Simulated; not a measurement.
# The perfect armchair BP nanoribbon (N = 4, H edges), part 2 of 4

Aim: is the armchair BP nanoribbon (N = 4, H edges) a metal or a semiconductor?

DFT PBE, plane waves, PAW; relaxation of a wire's period (the session's first sound run).

So far. Step 2 (Relaxing the period): The cell's length comes to 5.602 Å with spin left out.

**3. The perfect wire**

This step: DFT PBE, plane waves, PAW; channels and complex bands of a perfect wire.

At the relaxed period the Bloch states of the perfect wire are found at each energy: those that move forward count the open channels, and those that decay describe how a disturbance dies away inside the wire itself. An energy step of 0.035 eV is under the 0.039 eV that the program asks for its thermal average at 300 K.

File input.yaml:

```yaml
crystal:
  lattice:
    - [14.223, 0.0, 0.0]
    - [0.0, 7.0, 0.0]
    - [0.0, 0.0, 5.6020749463]
  atoms:
    - { symbol: B, position: [0.330135341, 0.5, 0.002112853] }
    - { symbol: B, position: [0.555727799, 0.5, 0.003940593] }
    - { symbol: P, position: [0.33519528, 0.5, 0.325408586] }
    - { symbol: P, position: [0.556922456, 0.5, 0.337010435] }
    - { symbol: H, position: [0.743712456, 0.5, 0.400336779] }
    - { symbol: H, position: [0.249478923, 0.5, 0.451800073] }
    - { symbol: B, position: [0.444247724, 0.5, 0.503940593] }
    - { symbol: B, position: [0.669840182, 0.5, 0.502112853] }
    - { symbol: P, position: [0.443053067, 0.5, 0.837010435] }
    - { symbol: P, position: [0.664780244, 0.5, 0.825408586] }
    - { symbol: H, position: [0.256263067, 0.5, 0.900336779] }
    - { symbol: H, position: [0.7504966, 0.5, 0.951800073] }
kpoints:
  mp_grid: { grid: [1, 1, 15] }
  band_path: { path: ["Γ", Z], npoints: 50 }
scf:
  occupations: { method: fermi_dirac, width: 0.05 }
hamiltonian:
  xc: pbe
output:
  transmission:
    e_range: [-2, 2]
    de: 0.035
    kmesh: [1, 1]
    reduced_basis: true
    leads: [[0, 0]]
  dos: { e_range: [-5, 4] }
  write_potential: true
  write_density: true
  volumetric_format: npy
  elf: true
```

The run is started by

```sh
> dft run input.yaml --threads 8 --pin off --max-ram 16384MiB --backend cpu --events-out ev --progress --plain --runs-dir out
```

Numbers of over 12 decimals in the logs are rounded to 6 here.

The log of the run:

```text
[...]
Crystal: 12 atoms, lattice volume = 557.748 Å³
Basis set: ecut = 420 eV, 10927 PW (Γ)
Bands: 30, of which v1, the nominal top of the filled ones, is band 18 counted from 1 (17 counted from 0)
Symmetry: 4 space group operations
[...]
k-points: 8 of 15 (time reversal used)
[...]
SCF iter   1: F=—  HF=-3709.380892 eV  |F-HF|=—  |Δ(HF+E_count)|=         —  Δρ=1.57e-3  dr2=2.98e-2  ethr=1.77e-3  ⟨swp⟩=9.0  Hψ=1587  notcnv=0  defer=12
[...]
SCF iter   7: F=-3709.393641 eV  HF=-3709.393641 eV  |F-HF|=2.43e-7  |Δ(HF+E_count)|=   2.08e-6  Δρ=2.96e-6  dr2=3.57e-8  ethr=2.78e-10  ⟨swp⟩=16.9  Hψ=1437  notcnv=0
SCF 1 converged in 7 iterations: F = -3709.393641 eV  dr2 = 3.57e-8
[...]
NSCF: frozen V_eff on 51 k-points
transmission: 7 of 42 steps passed
transmission: 14 of 42 steps passed
[...]
transmission: 42 of 42 steps passed
WARN: The output density's exchange-correlation potential varies sharply where the density is thin. Do not read a vacuum level from v_tot or v_xc, or from such a field of the output density. On a cell that repeats whose density bears no net charge and no dipole along the vacuum's axis use v_es (v_loc + v_h of the components); under efield.dipole_correction with no amplitude use v_es + v_field, which holds any externa [...]
Second SCF, for the conductance: iteration 1, dr2 4.099e-8 eV
Second SCF, for the conductance: iteration 2, dr2 1.242e-8 eV
Second SCF, for the conductance: iteration 3, dr2 2.506e-9 eV
transmission: 7 of 42 steps passed
transmission: 14 of 42 steps passed
[...]
transmission: 42 of 42 steps passed
SCF converged after 7 iterations
Free energy (F): -3709.393641 eV
[...]
Internal energy: -3709.393641 eV  (E = F + TS)
E sigma→0 (E₀):  -3709.393641 eV
Entropy (-TS):   -0.000000 eV (-0.000 meV/atom)
Fermi energy:    -1.873701 eV
[...]
--- Band table (eV; the first three rows and the last of 8) ---
  k-point 0: bands = [... 14 lower, -4.7586, -4.5382, -2.8586, -2.7483, -1.0359, -0.8378, 1.1998, 1.2465, ... 8 higher]
  k-point 1: bands = [... 14 lower, -4.7842, -4.5242, -2.9650, -2.7749, -0.9125, -0.8260, 1.2133, 1.2622, ... 8 higher]
  k-point 2: bands = [... 14 lower, -4.8683, -4.4825, -3.2217, -2.8525, -0.7889, -0.6059, 1.2493, 1.2950, ... 8 higher]
  k-point 7: bands = [... 14 lower, -5.0676, -4.8174, -3.8539, -3.6783, -0.1346, 0.0818, 0.9860, 1.0591, ... 8 higher]
--- Transmission ---
  basis      : 877 plane waves across, 7 finite elements along
  points     : 1, standing for a mesh of 1 x 1
  filling    : by a second SCF (3 iterations) under fermi_dirac of width 0.025852 eV on a mesh of 1 x 1 x 29, whose Fermi level is -1.881870 eV
  energies   : 115 from -2.000000 to 1.990000 eV about the Fermi level, 0.035000 eV apart; the leads are filled to 0.000000 eV, and channels, transmission and decay are at -0.005000 eV
  crystal 0  : P4H4B4, at the sites [0, 0], period 5.6021 Å: whole cells are its period
    offset         : up to 0.0000 Å between an atom of the period and one for which it stands
    filled         : 0.2 meV over the level at which it is neutral
    channels       : 0.000000e0 a spin
    conductance    : 7.0117e-1 S/m² at 300 K; may be off by some 0.4 % by where its bands' edges are placed, 0.3 % from the distance to neutral
    slowest decay  : 0.1425 /Å at (0.0000, 0.0000)
```

Wall time 1.9 min (8 threads of AMD EPYC 9R14 (Zen 4), shared host); peak memory 2.1 GiB.

This step gave:

```yaml
channels_at_the_energy_nearest_the_fermi_level_one_spin: 0
conductance_of_the_lead_as_this_run_defines_it: 9.01e-15 G₀
slowest_decay_in_the_lead_at_the_energy_nearest_the_fermi_level: 0.1425 Å⁻¹
band_gap: 1.712 eV
```

Open channels of the lead, one spin against energy, zero at the Fermi level:

energy (eV), open channels of the lead, one spin and a bar:
```
   -2.000       2.00 ##############################
   -1.895       2.00 ##############################
   -1.790       2.00 ##############################
   -1.685       2.00 ##############################
   -1.615       2.00 ##############################
   -1.510       2.00 ##############################
   -1.405       2.00 ##############################
   -1.300       2.00 ##############################
   -1.195       2.00 ##############################
   -1.090       2.00 ##############################
   -0.985       2.00 ##############################
   -0.915       1.00 ###############
   -0.810       0.00 
   -0.705       0.00 
   -0.600       0.00 
   -0.495       0.00 
   -0.390       0.00 
   -0.285       0.00 
   -0.215       0.00 
   -0.110       0.00 
   -0.005       0.00 
    0.100       0.00 
    0.205       0.00 
    0.310       0.00 
    0.415       0.00 
    0.485       0.00 
    0.590       0.00 
    0.695       0.00 
    0.800       0.00 
    0.905       1.00 ###############
    1.010       1.00 ###############
    1.115       2.00 ##############################
    1.185       2.00 ##############################
    1.290       2.00 ##############################
    1.395       2.00 ##############################
    1.500       2.00 ##############################
    1.605       2.00 ##############################
    1.710       2.00 ##############################
    1.815       2.00 ##############################
    1.885       2.00 ##############################
```

The slowest values at each energy, most degenerate partners merged, listed up to 1.5 1/Å. The Im kz of the slowest decaying states by energy, zero at the Fermi level:

```
energy (eV)  decay 1 (Å⁻¹)  decay 2 (Å⁻¹)  decay 3 (Å⁻¹)  decay 4 (Å⁻¹)
    -2.0000          0.332          0.346          0.385          0.934
    -1.7550          0.348          0.355          0.412          0.894
    -1.5100          0.360          0.361          0.432          0.851
    -1.2650          0.366          0.370          0.448          0.806
    -0.9850          0.368          0.378          0.460          0.751
    -0.7400         0.0992          0.160          0.369          0.382
    -0.4950          0.129          0.267          0.368          0.385
    -0.2500          0.141          0.343          0.365          0.385
    -0.0050          0.143          0.360          0.384          0.443
     0.2400          0.133          0.354          0.381          0.423
     0.4850          0.112          0.346          0.377          0.392
     0.7650         0.0575          0.335          0.338          0.370
     1.0100          0.130          0.323          0.347          0.361
     1.2550          0.309          0.351          0.391          0.444
     1.5000          0.292          0.338          0.410          0.431
     1.7450          0.273          0.323          0.417          0.421
```

Electronic bands along the path, in eV, zero at the Fermi level:

```
  point  band 15  band 16  band 17  band 18  band 19  band 20  band 21  band 22
      Γ    -2.88    -2.66    -0.98    -0.87     0.84     1.04     3.07     3.12
halfway    -3.25    -2.48    -1.91    -1.21     1.22     1.98     2.87     3.10
      Z    -3.07    -3.07    -1.89    -1.89     1.84     1.84     2.89     2.89
```

Valence density in the ca plane at fractional y = 0.500, with atoms of B and P and H within 0.2 Å of it. It is the smooth field of the valence electrons, not physical close to the nuclei.

Values in e/Å³, 24 rows by 16 columns, each cell a mean:
```
0.0 0.0 0.0 0.0 0.0 0.0 0.0 0.0 0.0 0.0 0.0 0.0 0.0 0.0 0.0 0.0
0.0 0.0 0.0 0.0 0.0 0.0 0.0 0.0 0.0 0.0 0.0 0.0 0.0 0.0 0.0 0.0
0.0 0.0 0.0 0.0 0.0 0.0 0.0 0.0 0.0 0.0 0.0 0.0 0.0 0.0 0.0 0.0
0.0 0.0 0.0 0.0 0.0 0.0 0.0 0.0 0.0 0.0 0.0 0.0 0.0 0.0 0.0 0.0
0.1 0.0 0.0 0.0 0.0 0.0 0.1 0.1 0.0 0.0 0.0 0.0 0.0 0.0 0.1 0.1
0.5 0.1 0.0 0.0 0.1 0.3 0.8 0.6 0.3 0.1 0.1 0.1 0.1 0.3 0.6 1.0
0.5 0.2 0.0 0.0 0.1 0.5 1.3 1.2 0.7 0.4 0.3 0.4 0.5 0.7 1.1 1.1
0.3 0.1 0.0 0.1 0.1 0.3 0.7 0.7 0.6 0.8 0.9 0.9 0.5 0.3 0.5 0.6
0.4 0.2 0.1 0.1 0.2 0.5 0.8 0.9 0.7 0.7 0.7 0.8 0.5 0.4 0.7 0.8
0.7 0.6 0.5 0.5 0.6 0.6 0.9 0.9 0.5 0.3 0.2 0.2 0.4 0.6 0.9 0.9
0.5 0.8 0.9 0.9 0.6 0.1 0.3 0.6 0.4 0.2 0.1 0.1 0.2 0.4 0.6 0.7
0.7 0.6 0.5 0.5 0.6 0.6 0.9 0.9 0.6 0.3 0.2 0.2 0.3 0.6 0.8 0.9
0.5 0.2 0.1 0.1 0.2 0.4 0.8 0.9 0.7 0.7 0.7 0.7 0.6 0.5 0.7 0.8
0.4 0.2 0.1 0.1 0.2 0.4 0.7 0.7 0.6 0.8 0.9 0.9 0.6 0.2 0.4 0.7
0.6 0.4 0.3 0.4 0.5 0.7 1.0 0.9 0.6 0.4 0.3 0.4 0.5 0.7 0.9 0.9
0.6 0.8 0.9 0.9 0.5 0.2 0.5 0.6 0.4 0.2 0.1 0.1 0.2 0.4 0.7 0.8
0.7 0.7 0.7 0.8 0.6 0.5 0.8 0.7 0.4 0.1 0.0 0.0 0.1 0.4 0.8 1.0
0.6 0.3 0.2 0.2 0.3 0.6 1.1 1.3 0.6 0.2 0.0 0.0 0.1 0.6 1.4 1.2
0.2 0.1 0.0 0.0 0.1 0.2 0.4 0.5 0.3 0.1 0.0 0.0 0.1 0.2 0.4 0.3
0.0 0.0 0.0 0.0 0.0 0.0 0.0 0.0 0.0 0.0 0.0 0.0 0.0 0.0 0.0 0.0
0.0 0.0 0.0 0.0 0.0 0.0 0.0 0.0 0.0 0.0 0.0 0.0 0.0 0.0 0.0 0.0
0.0 0.0 0.0 0.0 0.0 0.0 0.0 0.0 0.0 0.0 0.0 0.0 0.0 0.0 0.0 0.0
0.0 0.0 0.0 0.0 0.0 0.0 0.0 0.0 0.0 0.0 0.0 0.0 0.0 0.0 0.0 0.0
0.0 0.0 0.0 0.0 0.0 0.0 0.0 0.0 0.0 0.0 0.0 0.0 0.0 0.0 0.0 0.0
```
Columns run along c (5.6 Å), rows up along a (14.2 Å). Atoms in or near the plane, at fractional coordinates: B at (0.00, 0.33), B at (0.00, 0.56), P at (0.33, 0.34), P at (0.34, 0.56), H at (0.40, 0.74), H at (0.45, 0.25), B at (0.50, 0.44), B at (0.50, 0.67), P at (0.84, 0.44), P at (0.83, 0.66), H at (0.90, 0.26), H at (0.95, 0.75).

Electrostatic potential energy in the ca plane at fractional y = 0.500, with atoms of B and P and H within 0.2 Å of it. With pseudopotentials it is smooth inside the atoms' cores, unlike the true potential.

Ten even steps from '0' (-66 eV) to '9' (2 eV), each cell a mean:
```
9999999999999999
9999999999999999
9999999999999999
9999999999999999
9999999999999999
7999985799999974
8999985678987666
8999996203751015
8999987435862026
5787424689988776
0375000489999861
5787534789998876
8999987435873125
8999986213761004
8898656778986567
1475000589999972
2576212689999973
8999886479999846
9999998689999988
9999999999999999
9999999999999999
9999999999999999
9999999999999999
9999999999999999
```
Columns run along c (5.6 Å; values clipped at the 3rd and 97th percentile), rows up along a (14.2 Å). Atoms in or near the plane, at fractional coordinates: B at (0.00, 0.33), B at (0.00, 0.56), P at (0.33, 0.34), P at (0.34, 0.56), H at (0.40, 0.74), H at (0.45, 0.25), B at (0.50, 0.44), B at (0.50, 0.67), P at (0.84, 0.44), P at (0.83, 0.66), H at (0.90, 0.26), H at (0.95, 0.75).

ELF in the ca plane at fractional y = 0.500, with atoms of B and P and H within 0.2 Å of it. It is the smooth field of the valence electrons, not physical close to the nuclei.

Ten even steps from '0' (0.00 × 1e-1) to '9' (9.99 × 1e-1), each cell a mean:
```
0000000000000000
0000000000000000
0000001100000000
4100057630000146
9500499972001699
9811799994113899
9611799985554799
5200266314882035
6312378645872257
5577447874234788
0498300442002452
5566458874334788
6311367635884257
5200256314983025
7544469975555799
1588202652013664
3588326763004786
9533489997118999
9400289997007999
6100048984003899
1000002420000354
0000000000000000
0000000000000000
0000000000000000
```
Columns run along c (5.6 Å), rows up along a (14.2 Å). Atoms in or near the plane, at fractional coordinates: B at (0.00, 0.33), B at (0.00, 0.56), P at (0.33, 0.34), P at (0.34, 0.56), H at (0.40, 0.74), H at (0.45, 0.25), B at (0.50, 0.44), B at (0.50, 0.67), P at (0.84, 0.44), P at (0.83, 0.66), H at (0.90, 0.26), H at (0.95, 0.75).

By hand: a barrier of this wire, of length L, would pass T ∝ exp(−2κL) at this energy; with κ = 0.142 Å⁻¹ one decade takes ln 10 / (2κ) = 8.08 Å.

At the computed energy nearest the Fermi level there are 0 channels a spin, and the thermal average gives 9.0e-15 G₀; the gap is 1.71 eV.

**4. Levels at the same atoms, level LDA, cutoff 420 eV**

This step: DFT LDA, plane waves, PAW; bands of a perfect wire at the PBE geometry.

The atoms stay at the PBE geometry and the functional changes. At fixed atoms LDA and the gradient-corrected functionals usually give like bands; this run checks that. Against the first PBE run of this kind, the mesh along the wire has 11 points against 15.

Changes to input.yaml since step 3:

```diff
@@ -19,3 +19,3 @@
 kpoints:
-  mp_grid: { grid: [1, 1, 15] }
+  mp_grid: { grid: [1, 1, 11] }
   band_path: { path: ["Γ", Z], npoints: 50 }
@@ -24,14 +24,2 @@
 hamiltonian:
-  xc: pbe
-output:
-  transmission:
-    e_range: [-2, 2]
-    de: 0.035
-    kmesh: [1, 1]
-    reduced_basis: true
-    leads: [[0, 0]]
-  dos: { e_range: [-5, 4] }
-  write_potential: true
-  write_density: true
-  volumetric_format: npy
-  elf: true
+  xc: lda
```

The log of the run:

```text
[...]
Crystal: 12 atoms, lattice volume = 557.748 Å³
Basis set: ecut = 420 eV, 10927 PW (Γ)
Bands: 30, of which v1, the nominal top of the filled ones, is band 18 counted from 1 (17 counted from 0)
Symmetry: 4 space group operations
[...]
k-points: 6 of 11 (time reversal used)
[...]
SCF iter   1: F=—  HF=-3563.384958 eV  |F-HF|=—  |Δ(HF+E_count)|=         —  Δρ=4.03e-3  dr2=1.03e-1  ethr=1.77e-3  ⟨swp⟩=8.8  Hψ=1197  notcnv=0  defer=15
[...]
SCF iter   8: F=-3563.378676 eV  HF=-3563.378676 eV  |F-HF|=2.12e-9  |Δ(HF+E_count)|=   3.13e-7  Δρ=1.49e-6  dr2=2.12e-8  ethr=2.78e-10  ⟨swp⟩=17.0  Hψ=1061  notcnv=0
SCF 1 converged in 8 iterations: F = -3563.378676 eV  dr2 = 2.12e-8
[...]
SCF converged after 8 iterations
Free energy (F): -3563.378676 eV
[...]
Internal energy: -3563.378676 eV  (E = F + TS)
E sigma→0 (E₀):  -3563.378676 eV
Entropy (-TS):   -0.000000 eV (-0.000 meV/atom)
Fermi energy:    -2.058042 eV
[...]
--- Band table (eV; the first three rows and the last of 6) ---
  k-point 0: bands = [... 14 lower, -4.9067, -4.7119, -3.0126, -2.9084, -1.2369, -1.0404, 1.0329, 1.1589, ... 8 higher]
  k-point 1: bands = [... 14 lower, -4.9513, -4.6856, -3.2051, -2.9572, -1.0209, -1.0134, 1.0566, 1.1850, ... 8 higher]
  k-point 2: bands = [... 14 lower, -5.1101, -4.6086, -3.6143, -3.0965, -0.9550, -0.5154, 0.9954, 1.1112, ... 8 higher]
  k-point 5: bands = [... 14 lower, -5.2857, -4.9433, -4.0513, -3.8097, -0.3953, -0.1004, 0.7897, 0.8991, ... 8 higher]
```

Elapsed: 7.3 s, on 8 threads; peak memory 1.4 GiB; 47 s of CPU time.

Numbers from this step:

```yaml
band_gap: 1.671 eV
```

Electronic bands along the path, in eV, zero at the Fermi level:

```
  point  band 15  band 16  band 17  band 18  band 19  band 20  band 21  band 22
      Γ    -2.85    -2.65    -0.95    -0.85     0.82     1.02     3.09     3.22
halfway    -3.18    -2.47    -1.89    -1.19     1.19     1.97     2.83     3.12
      Z    -3.06    -3.06    -1.88    -1.88     1.81     1.81     2.89     2.89
```

The gap is 1.67 eV, against 1.71 eV under PBE at the relaxed period.

**5. Levels at the same atoms, level PBEsol, cutoff 420 eV**

This step: DFT PBEsol, plane waves, PAW; bands of a perfect wire at the PBE geometry.

The atoms stay at the PBE geometry and the functional changes. At fixed atoms LDA and the gradient-corrected functionals usually give like bands; this run checks that. Against the first PBE run of this kind, the mesh along the wire has 11 points against 15.

Changes to input.yaml since step 4:

```diff
@@ -24,2 +24,2 @@
 hamiltonian:
-  xc: lda
+  xc: pbesol
```

The log of the run:

```text
[...]
Crystal: 12 atoms, lattice volume = 557.748 Å³
Basis set: ecut = 420 eV, 10927 PW (Γ)
Bands: 30, of which v1, the nominal top of the filled ones, is band 18 counted from 1 (17 counted from 0)
Symmetry: 4 space group operations
[...]
k-points: 6 of 11 (time reversal used)
[...]
--- Band table (eV; the first three rows and the last of 6) ---
  k-point 0: bands = [... 14 lower, -4.7509, -4.5693, -2.8778, -2.7682, -1.0755, -0.8752, 1.1936, 1.3139, ... 8 higher]
  k-point 1: bands = [... 14 lower, -4.7978, -4.5431, -3.0685, -2.8176, -0.8537, -0.8531, 1.2177, 1.3356, ... 8 higher]
  k-point 2: bands = [... 14 lower, -4.9622, -4.4665, -3.4758, -2.9579, -0.7834, -0.3553, 1.1796, 1.2732, ... 8 higher]
  k-point 5: bands = [... 14 lower, -5.1453, -4.8030, -3.9112, -3.6705, -0.2137, 0.0814, 0.9377, 1.0373, ... 8 higher]
[key lines of the parts left out:]
SCF converged after 7 iterations
Free energy (F): -3632.010290 eV
Fermi energy:    -1.907424 eV
```

Wall time 6 s (8 threads); peak memory 1.4 GiB; 44 s of CPU time.

Electronic bands along the path, in eV, zero at the Fermi level:

```
  point  band 15  band 16  band 17  band 18  band 19  band 20  band 21  band 22
      Γ    -2.84    -2.66    -0.97    -0.86     0.83     1.03     3.10     3.22
halfway    -3.19    -2.47    -1.90    -1.20     1.21     1.98     2.86     3.11
      Z    -3.07    -3.07    -1.89    -1.89     1.84     1.84     2.88     2.88
```

The gap is 1.69 eV, against 1.71 eV under PBE at the relaxed period.

**6. Another level of theory, level r2SCAN, cutoff 500 eV**

This step: DFT r2SCAN, plane waves, PAW; bands of a perfect wire at the PBE geometry.

The atoms stay at the PBE geometry and the functional changes. r2SCAN also reads the kinetic-energy density; it often gives larger moments and wider gaps than PBE, at a higher cost. Against the first PBE run of this kind, the cutoff is 500 eV against 420 and the mesh along the wire has 11 points against 15.

Changes to input.yaml since step 5:

```diff
@@ -24,2 +24,2 @@
 hamiltonian:
-  xc: pbesol
+  xc: r2scan
```

The log of the run:

```text
[...]
Crystal: 12 atoms, lattice volume = 557.748 Å³
Basis set: ecut = 500 eV, 14183 PW (Γ), exchange–correlation on 432×216×180 points (64 copies of the dense FFT grid, shifted against one another)
Bands: 30, of which v1, the nominal top of the filled ones, is band 18 counted from 1 (17 counted from 0)
Symmetry: 4 space group operations
[...]
k-points: 6 of 11 (time reversal used)
[...]
--- Band table (eV; the first three rows and the last of 6) ---
  k-point 0: bands = [... 14 lower, -4.9941, -4.7628, -2.9910, -2.8749, -0.9599, -0.7338, 1.5412, 1.7238, ... 8 higher]
  k-point 1: bands = [... 14 lower, -5.0484, -4.7353, -3.1851, -2.9267, -0.7307, -0.7103, 1.5659, 1.7228, ... 8 higher]
  k-point 2: bands = [... 14 lower, -5.2314, -4.6549, -3.6069, -3.0736, -0.6342, -0.2081, 1.4630, 1.6023, ... 8 higher]
  k-point 5: bands = [... 14 lower, -5.3667, -5.0051, -4.0707, -3.8188, -0.0281, 0.2839, 1.2142, 1.2999, ... 8 higher]
[key lines of the parts left out:]
SCF converged after 8 iterations
Free energy (F): -3726.253614 eV
Fermi energy:    -1.903210 eV
```

Run time: 12 s. Hardware: 8 threads; peak memory 2.4 GiB; 90 s of CPU time.

The electronic bands at the labelled points (eV, zero at the Fermi level):

```
  point  band 15  band 16  band 17  band 18  band 19  band 20  band 21  band 22
      Γ    -3.09    -2.86    -1.09    -0.97     0.94     1.17     3.44     3.63
halfway    -3.49    -2.66    -2.05    -1.33     1.37     2.15     3.13     3.40
      Z    -3.29    -3.29    -2.05    -2.05     2.03     2.03     3.15     3.15
```

The gap is 1.91 eV, against 1.71 eV under PBE at the relaxed period.

(Part 2 of 4 ends here.)

[Logs are printed without paths, hosts, clocks, repeated set-up lines and the standing remarks that a program may print on its own settings, such as how far it seeks lower states.]

[Hosts, paths, dates, database ids (printed as entryN), source tags and the programs' standing remarks are cut or masked in the printed files.]
